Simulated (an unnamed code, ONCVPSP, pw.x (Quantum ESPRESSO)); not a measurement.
## From atom to crystal: ONCV potential for Ta

ONCVPSP 4.0.1.1 (patched build) input, shortened (lines: element, Z, core and valence counts, functional; n l f; lmax; l rc ep ncon nbas qcut; lloc lpopt rc5 dvloc0; l nproj debl; icmod fcfact rcfact), LDA (Perdew-Wang 92), scalar-relativistic:

```
  Ta 73.00   10    4  -001012      upf
    1    0    2.00
    2    0    2.00
    2    1    6.00
    3    0    2.00
    3    1    6.00
    3    2   10.00
    4    0    2.00
    4    1    6.00
    4    2   10.00
    4    3   14.00
    5    0    2.00
    5    1    6.00
    5    2    3.00
    6    0    2.00
    3
    0    1.70    0.00    4    8    8.30
    1    1.80    0.00    4    8    8.60
    2    2.80    0.00    3    8    5.70
    3    2.30    0.04    4    7    5.60
    4    4    1.10    6.00
    0    2    3.20
    1    2    2.60
    2    2    0.20
    3    1    3.90
    3    5.25    1.65
```

Atomic tests: cutoffs needed: 22 Ha and 26 Ha (the cutoffs (Ha) at which the residual kinetic energy of the hardest occupied pseudo-wave falls to 1 and 0.1 mHa per electron); ghost test: no bound ghost flagged; GHOST(+) flagged for s at 317.1 eV; largest excitation error: -30 meV (all-electron minus pseudo) for 5s2 5p6 5d2 6s0, out of 4 test configurations.

Crystal test: bcc Ta in pw.x 7.5, no spin, 14³ k-points, Fermi–Dirac smearing 0.01 Ry, cutoffs 65/260 Ry. The reference is all-electron LAPW (unnamed code) with the same functional, mesh and smearing; V0 and B0 come from Birch–Murnaghan fits to the pressures at five volumes. Errors are pseudo minus all-electron; Δ is the rms difference of the E(V) curves that follow from these fits, minima aligned, over ±6 % about the mean V0. Mesh and smearing are coarse, so the numbers serve the comparison and aren't converged zero-temperature values; the lattice is a test structure that the element need not adopt.

```json
{"V (Å³/atom)": "16.272", "P all-electron (GPa)": "13.97", "P pseudo (GPa)": "12.77"}
{"V (Å³/atom)": "16.700", "P all-electron (GPa)": "7.30", "P pseudo (GPa)": "6.19"}
{"V (Å³/atom)": "17.128", "P all-electron (GPa)": "1.38", "P pseudo (GPa)": "0.34"}
{"V (Å³/atom)": "17.556", "P all-electron (GPa)": "-3.88", "P pseudo (GPa)": "-4.85"}
{"V (Å³/atom)": "17.984", "P all-electron (GPa)": "-8.54", "P pseudo (GPa)": "-9.44"}
```

All-electron: a0 = 3.255 Å (V0 = 17.24 Å³/atom), B0 = 217.7 GPa.

Pseudopotential: mean pressure error (GPa): -1.04; a0 (Å): 3.249; a0 error (%): -0.16; B0 error (%): +0.4; Δ (meV/atom): 3.9. The largest radius (2.80 bohr) exceeds half the bond length (2.66 bohr), so the spheres overlap, which is one possible source of error among others.

At the middle volume, how do free energy and pressure move when the wave cutoff is lowered (ecutrho kept at four times it)?

```json
{"cutoff (Ry)": "29", "shift of F (meV/atom)": "+2774.6", "shift of P (GPa)": "-71.51"}
{"cutoff (Ry)": "39", "shift of F (meV/atom)": "+523.8", "shift of P (GPa)": "-24.20"}
{"cutoff (Ry)": "52", "shift of F (meV/atom)": "+27.1", "shift of P (GPa)": "-2.31"}
```

The run at the middle volume (104 k-points, 7 iterations) took about 17 s on one core of a shared host (Neoverse-V2, 96 threads, 742 GiB, load 47).
